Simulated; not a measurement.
## RbH: from a first guess to the relaxed zincblende type

First guess:

```xyz
2
Lattice="0.0000 2.7105 2.7105 2.7105 0.0000 2.7105 2.7105 2.7105 0.0000" Properties=species:S:1:pos:R:3 pbc="T T T"
Rb    0.0000    0.0000    0.0000
H     1.3552    1.3552    1.3552
```

The calculation used DFT, PBE, PAW with the program's default frozen-core files, scalar-relativistic.

Cell and atoms relax within the symmetry of the start on a 11×11×11 k mesh with 0.03 eV Fermi–Dirac smearing.

The start is built from a prototype, known or not as a phase of this compound; the cutoff is 420 eV.

Problem. What is the pressure of the first guess?

Solution. 13.81 GPa.

Problem. What does it relax to?

Solution. a = 6.593 Å, b = 6.593 Å, c = 6.593 Å, α = 90.00°, β = 90.00°, γ = 90.00° (conventional cell), 35.83 Å³ per atom:
Space group F-43m (No. 216). a = 6.593 Å, b = 6.593 Å, c = 6.593 Å, α = 90.00°, β = 90.00°, γ = 90.00°
| atom | site | symmetry | x | y | z |
| --- | --- | --- | --- | --- | --- |
| Rb | 4a | -43m | 0.0000 | 0.0000 | 0.0000 |
| H | 4d | -43m | 0.2500 | 0.2500 | 0.7500 |

Problem. How much energy does the relaxation release?

Solution. 438 meV/atom.

Timing: the run behind this (2 atoms in its input) needed 18 s on one thread (processor not recorded). The program was a development build.
